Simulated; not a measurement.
System: Hf2N (fluorite prototype, strained and with displaced atoms), 3 atoms in the cell.

These are results of a development build, PBE with spin–orbit coupling, all-electron LAPW, point nucleus, not measurements.

k-mesh 2×2×2 shifted by (0.5, 0.5, 0.5) steps; Fermi–Dirac smearing of 0.15 eV.

```yaml
crystal:
  lattice:
    - [-2.72842, 0.16379, 2.73922]
    - [0.08336, 2.98261, 2.98637]
    - [-2.90031, 2.90735, -0.00809]
  atoms:
    - { symbol: N, position: [0.76788, 0.42260, 0.48790] }
    - { symbol: Hf, position: [0.02350, 0.78330, 0.70478] }
    - { symbol: Hf, position: [0.47318, 0.23780, 0.18789] }
```
Lattice in Å, positions in fractions of it.

(1) Would the cell expand or shrink if it were free to relax?

(2) Which atom feels the largest force? Give all forces.

Answers

(1) The pressure is 8.46 GPa, so at these settings the cell is compressed and would expand.

(2) Hf2, 4.436 eV/Å.

| atom | Fx (eV/Å) | Fy (eV/Å) | Fz (eV/Å) |
| --- | --- | --- | --- |
| N1 | -0.123 | 0.527 | -0.096 |
| Hf2 | 1.484 | -2.547 | -3.315 |
| Hf3 | -1.361 | 2.021 | 3.412 |

The k-mesh is coarse, so these values belong to this mesh and can lie far from the converged ones. The elements were drawn onto a prototype; most such cells aren't known phases.
